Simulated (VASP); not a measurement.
Wanted: the native input for a VASP 6.6.1 run.

* Task: relaxation of cell and atoms
* Functional: revTPSS
* Potentials or basis: VASP PAW PBE potentials, release 64 (Cu, O)
* Cutoff: 600 eV
* k mesh: 11 × 11 × 10
* Occupations: gaussian, width 0.05 eV
* Spin: no spin polarisation
* Further INCAR settings: ALGO = Normal; EDIFF = 1e-06; IBRION = 2; EDIFFG = -0.02; NSW = 40; ISIF = 3

The structure of CuO lies in POSCAR:

```
CuO
1.0
    2.8363251100      0.0000000000      0.0000000000
   -1.4181625500      2.4563296000      0.0000000000
    0.0000000000      0.0000000000      2.7681127800
Cu O
1 1
Direct
    0.0000000000      0.0000000000      0.0000000000
    0.6666666667      0.3333333333      0.5000000000
```

Measurements of this composition are mostly on another form, of space group No. 15.

One way to write it, as run:

INCAR

```
  PREC = Accurate
  ENCUT = 600
  EDIFF = 1E-6
  ISMEAR = 0
  SIGMA = 0.05
  LREAL = F
  LASPH = T
  NELM = 60
  ALGO = Normal
  ISIF = 3
  LWAVE = F
  LCHARG = F
  METAGGA = RTPSS
  LMIXTAU = T
  IBRION = 2
  NSW = 40
  EDIFFG = -0.02
```

KPOINTS

```
Automatic mesh
0
Gamma
  11 11 10
```

Potentials or basis: VASP PAW PBE potentials, release 64 (Cu, O).

Launch:

```bash
$ cat potpaw_PBE.64/Cu/POTCAR potpaw_PBE.64/O/POTCAR > POTCAR
$ mpirun -np 1 vasp_std > vasp.out
```

It gave:

| Quantity | Value |
| --- | --- |
| Relaxed volume | 9.36 Å³/atom |
| Relaxed cell | a = 2.841 Å, b = 2.841 Å, c = 2.678 Å, α = 90.00°, β = 90.00°, γ = 120.00° |
| Space group after relaxing (to 0.05 Å) | P-6m2 (No. 187) |
| Energy gained by relaxing | 11.6 meV/atom |
| Ionic steps | 7 |
| Pressure after relaxing | 0.2 GPa |
| Band gap on the k mesh | none (metal or under the smearing width) |

Caveat: the PAW data sets were made with another functional, which shifts forces and pressure a little; an odd number of electrons without spin polarisation forces a metal; a magnetic or distorted state may lie lower; the run has no spin polarisation; semilocal functionals often make such compounds metallic where correlation or magnetic order opens a gap, which also shifts bond lengths.

It took 4.3 min on 1 thread of Intel(R) Xeon(R) Platinum 8488C (Sapphire Rapids) (shared host), peak memory 0.18 GiB.
